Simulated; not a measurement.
The calculation used DFT PBE, scalar-relativistic, plane waves, PAW. Settings: cutoff 420 eV, Γ-centred meshes spaced at most about 0.3 Å⁻¹, and about 0.25 Å⁻¹ or finer for metals (2π included), Gaussian smearing. No spin polarisation.

All energies are static (0 K, no zero-point motion).

Two relaxed structures of Zn₂S:

A.

```
Zn S
1.0
     3.51794    0.00000    0.00000
    -1.75897    3.04663    0.00000
     0.00000    0.00000    4.85811
Zn S
2 1
Direct
  0.33333 0.66667 0.30536
  0.66667 0.33333 0.69464
  0.00000 0.00000 0.00000
```

B.

```
Zn S
1.0
     7.07300    0.00000    0.00000
    -3.53650    6.12540    0.00000
     0.00000    0.00000    3.67003
Zn S
6 3
Direct
  0.27724 0.00000 0.00000
  0.72276 0.72276 0.00000
  0.00000 0.27724 0.00000
  0.58586 0.00000 0.50000
  0.41414 0.41414 0.50000
  0.00000 0.58586 0.50000
  0.33333 0.66667 0.00000
  0.66667 0.33333 0.00000
  0.00000 0.00000 0.50000
```

**Question.** Which form is favoured at zero pressure, and by what margin per atom?

**Answer.** A is lower, by 0.35 eV/atom. A has the anti-cadmium iodide type, space group P-3m1 (No. 164), 17.4 Å³/atom and no gap on its mesh; B has space group P-62m (No. 189), 17.7 Å³/atom and no gap. Counting S atoms around Zn (those within 1.25 times the shortest such distance or 1.15 times the sum of covalent radii; the shortest distance is added where it is long for a bond; a slash parts the counts of unlike sites), A has Zn 3 and B has Zn 4/5 from 2.8 Å. Both come from invented guesses.

Cells relaxed within their symmetry can be saddle points.
